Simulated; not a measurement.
Computed with DFT PBE, scalar-relativistic, plane waves, PAW. Settings: cutoff 420 eV, Γ-centred meshes spaced at most about 0.3 Å⁻¹, and about 0.25 Å⁻¹ or finer for metals (2π included), Gaussian smearing. No spin polarisation.

Each guess is relaxed in cell and atoms at zero pressure, on a coarse mesh first where it starts far from rest and then on a converged one. The steps can't lower the symmetry of the start, but it can rise. Energies are static (0 K, no zero-point motion).

Two unrelaxed guesses for HfAl3N:

A.

```xyz
5
Lattice="4.9254 0.0000 0.0000 -2.4627 4.2655 0.0000 0.0000 0.0000 4.4723" Properties=species:S:1:pos:R:3 pbc="T T T"
Hf    0.0000    0.0000    2.2361
Al    2.6223    0.0000    2.2361
Al   -1.3112    2.2710    2.2361
Al    1.1515    1.9945    2.2361
N     0.0000    0.0000    0.0000
```

B.

```xyz
5
Lattice="4.5816 0.0000 0.0000 -2.2908 3.9678 0.0000 0.0000 0.0000 4.2013" Properties=species:S:1:pos:R:3 pbc="T T T"
Hf    0.0000    0.0000    2.1007
Al    2.2908    0.0000    0.0000
Al   -1.1454    1.9839    0.0000
Al    1.1454    1.9839    0.0000
N     0.0000    0.0000    0.0000
```

Question: Which guess leads to the lower structure, and by how much?

Answer: B ends lower, by 62 meV/atom. A: P-62m at 18.8 Å³/atom → P6/mmm at 23.2 Å³/atom; B: P6/mmm at 15.3 Å³/atom → P6/mmm at 18.9 Å³/atom. Counting Al or Hf atoms around N (for each partner element, those within 1.25 times its shortest distance or 1.15 times the sum of covalent radii, where it is the nearest in units of that sum or under 1.3), the end of A and the end of B both have N 2. End of A. Conventional cell: a = 5.682 Å, c = 4.144 Å. Around Hf lie 2 N at 2.07 Å and 6 Al at 2.84 Å; Al has 2 Hf at 2.84 Å and 4 Al at 2.84 Å; around N lie 2 Hf at 2.07 Å. End of B. Conventional cell: a = 5.132 Å, c = 4.145 Å. Around Hf lie 2 N at 2.07 Å; Al has 2 N at 2.57 Å and 4 Al at 2.57 Å; around N lie 2 Hf at 2.07 Å and 6 Al at 2.57 Å.

Ends held by symmetry can be saddle points. Neither end is the lowest form computed: that has the antiperovskite type, space group Pm-3m (No. 221) and lies 289 meV/atom below the better end. Even the lowest of the cells shown lies +0.34 eV/atom against the elements. These runs have no spin–orbit coupling, which can matter for Hf. Some candidate types were left out of the draw beforehand, so a known form may be missing.
